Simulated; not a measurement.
Theory: DFT PBE, scalar-relativistic, plane waves, PAW. Cutoff 420 eV, Γ-centred meshes of about 0.25 Å⁻¹ or finer for metals and 0.3 Å⁻¹ for insulators (2π included), Gaussian smearing. No spin polarisation.

Relaxed structures of Si6Sn, with energies over the first row. Coordination counts Si atoms around Sn (those within 1.25 times the shortest such distance or 1.15 times the sum of covalent radii, 1.27 where that leaves under three; the shortest distance is added where it exceeds 1.18 times the sum of covalent radii).

| # | form | sites | V (Å³/atom) | coordination | ΔE (meV/atom) |
| --- | --- | --- | --- | --- | --- |
| 1 | Im-3m | Si 12d; Sn 2a | 21.4 | Sn 24 from 3.7 Å | 0 |
| 2 | P6/mmm | Si 6i; Sn 1a | 17.8 | Sn 12 from 3.0 Å | 75 |
| 3 | P6/m | Si 6j; Sn 1a | 17.4 | Sn 6 | 92 |

A further structure, relaxed alike:

Space group Cmcm (No. 63). a = 3.856 Å, b = 11.015 Å, c = 12.786 Å, α = 90.00°, β = 90.00°, γ = 90.00°
```csv
atom,site,symmetry,x,y,z
Si,8f,m..,0.5000,0.0701,0.1577
Si,8f,m..,0.0000,0.0300,0.9090
Si,8f,m..,0.0000,0.2421,0.9432
Sn,4c,m2m,0.5000,0.2071,0.7500
```

Q: Place it among the others.

A: It is the lowest, 111 meV/atom below row 1, with space group Cmcm (No. 63) and 19.4 Å³/atom. Counting Si atoms around Sn, this cell has Sn 14 from 3.2 Å and row 1 has Sn 24 from 3.7 Å. Around Si on its first site lie 4 Si at 2.36–2.44 Å and 3 Sn at 3.27–3.34 Å; Si on its second site has 4 Si at 2.38–2.42 Å and 2 Sn at 3.41 Å; Si on its third site is surrounded by 4 Si at 2.38–2.44 Å and 2 Sn at 3.16 Å; around Sn lie 14 Si at 3.16–3.41 Å.

Even the lowest cell shown lies +0.21 eV/atom against the elements' standard structures at this level. For metals, differences of a few meV/atom aren't resolved. With atoms moved at random, the further cell came back. Row 1, row 2 and row 3 had no clear such test and can be saddle points. Some types were kept out of the candidates beforehand, so the set may lack a known form.

Time and hardware: 4 of the runs behind this (PBE cell relaxation; inputs of 7 to 14 atoms) needed 62 s to 11 min of wall time each, on one thread of AMD EPYC (Zen 3). Launch command: `dft run input.yaml --threads 1 --pin off --max-ram 2560MiB --backend cpu --events-out ev --progress --plain --runs-dir out`. The hosts were shared with other jobs. The program was a development build.
